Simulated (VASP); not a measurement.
# SiS: screened Coulomb integrals of an active space by constrained RPA, by bond length

SiS, molecule in box, 2 atoms in the cell. PBE, constrained RPA for the effective Coulomb interaction; PAW potentials Si_GW, S_GW (PBE set).

| Bond length | Target states | Empty bands asked for | Screened Coulomb integral, mean over all pairs of target states (eV) | Bare Coulomb integral, mean over all pairs (eV) | Time (s) |
|---|---|---|---|---|---|
| 1.736 Å, 0.90 times the bond of the free molecule (measured, or relaxed with PBE0-D4) | HOMO to LUMO+1 | 187 | 6.96 | 8.50 | 71 |
| 1.833 Å, 0.95 times the bond of the free molecule (measured, or relaxed with PBE0-D4) | HOMO to LUMO+1 | 189 | 6.91 | 8.47 | 86 |
| 1.929 Å, 1.00 times the bond of the free molecule (measured, or relaxed with PBE0-D4) | HOMO to LUMO+1 | 191 | 6.86 | 8.43 | 84 |
| 2.122 Å, 1.10 times the bond of the free molecule (measured, or relaxed with PBE0-D4) | HOMO-1 to LUMO+1 | 194 | 6.80 | 8.43 | 97 |
| 2.315 Å, 1.20 times the bond of the free molecule (measured, or relaxed with PBE0-D4) | HOMO-1 to LUMO+1 | 198 | 6.64 | 8.26 | 100 |
| 2.508 Å, 1.30 times the bond of the free molecule (measured, or relaxed with PBE0-D4) | HOMO-1 to LUMO+1 | 202 | 6.48 | 8.11 | 85 |

Limits: rows 1, 2, 3: bands 6 and 7 have equal energies, and equal levels are mixed arbitrarily, so single integrals with them aren't fixed; rows 4, 5, 6: bands 4 and 5 have equal energies; bands 6 and 7 have equal energies, and equal levels are mixed arbitrarily, so single integrals with them aren't fixed.

## Input of the first row

INCAR.step1:
```
ALGO = Normal ; EDIFF = 1E-7
ENCUT = 350 ; GGA = PE
ISMEAR = -1 ; LASPH = T
LCHARG = F ; LWAVE = T
NELM = 150 ; PREC = Accurate
SIGMA = 0.02
```

INCAR.step2, as INCAR.step1 but for:
```
- NELM = 150
+ LOPTICS = T
+ NBANDS = 192
+ NELM = 40
+ NELMIN = 12
```

INCAR.step3:
```
ALGO = CRPA ; ENCUT = 350
ENCUTGW = 80 ; GGA = PE
ISMEAR = -1 ; LASPH = T
LCHARG = F ; LOCALIZED_BASIS = BLOCH
LWAVE = F ; NBANDS = 192
NCRPA_BANDS = 5 6 7 ; NTARGET_STATES = 5 6 7
PREC = Accurate ; PRECFOCK = Fast
SIGMA = 0.02
```

KPOINTS:
```
k-points
0
Gamma
  1 1 1
```

POSCAR:
```
SiS
1.0
    8.0000000000      0.0000000000      0.0000000000
    0.0000000000      8.0000000000      0.0000000000
    0.0000000000      0.0000000000      9.7400000000
Si S
1 1
Direct
    0.5000000000      0.5000000000      0.4108629900
    0.5000000000      0.5000000000      0.5891370100
```

Commands (each step's output is kept before the next begins):
```
cat potpaw_PBE.64/Si_GW/POTCAR potpaw_PBE.64/S_GW/POTCAR > POTCAR
cp INCAR.step1 INCAR
mpirun -np 4 vasp_std > vasp.out
cp INCAR.step2 INCAR
mpirun -np 4 vasp_std > vasp.out
cp INCAR.step3 INCAR
mpirun -np 4 vasp_std > vasp.out
```

VASP 6.6.1 took 71 s on 4 cores (AMD EPYC 7R43 (Zen 3)), a shared host.
